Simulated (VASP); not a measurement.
Crystal: BaRhO3.

```
Ba Rh O
1.0
     4.10194    0.00000    0.00000
     0.00000    4.10194    0.00000
     0.00000    0.00000    4.10194
Ba Rh O
1 1 3
Direct
  0.50000 0.50000 0.50000
  0.00000 0.00000 0.00000
  0.00000 0.50000 0.00000
  0.50000 0.00000 0.00000
  0.00000 0.00000 0.50000
```

The cell was built by a generator and needn't be a form met in nature.

Base run:

* Program: VASP 6.6.1
* Functional: r2SCAN
* Potentials or basis: VASP PAW PBE potentials, release 64 (Ba_sv, Rh_pv, O)
* Cutoff: 520 eV
* k mesh: 5 × 5 × 5
* Occupations: fermi-dirac, width 0.15 eV
* Spin: no spin polarisation

Its results: band gap on the k mesh none (metal or under the smearing width); pressure -7.4 GPa.

Q: The run is repeated on the same cell with these changes: occupations from fermi-dirac, width 0.15 eV to fermi-dirac, width 0.1 eV; further incar settings from ALGO = Normal; EDIFF = 1e-07; NBANDS = 30 to ALGO = Normal; EDIFF = 1e-06; NBANDS = 30. What comes out?

A: Band gap on the k mesh none (metal or under the smearing width); pressure -7.8 GPa.

Caveats: the PAW data sets were made with another functional, which shifts forces and pressure a little; an odd number of electrons without spin polarisation forces a metal; a magnetic or distorted state may lie lower.

Time and hardware: of two timed runs behind this (r2SCAN single point; inputs of 5 atoms), the shorter needed 43 s of wall time and the longer 49 s, on one MPI rank of Intel Xeon Platinum 8488C (Sapphire Rapids). Launch command: `mpirun -np 1 vasp_std > vasp.out`. The hosts were shared, so the times are rough.
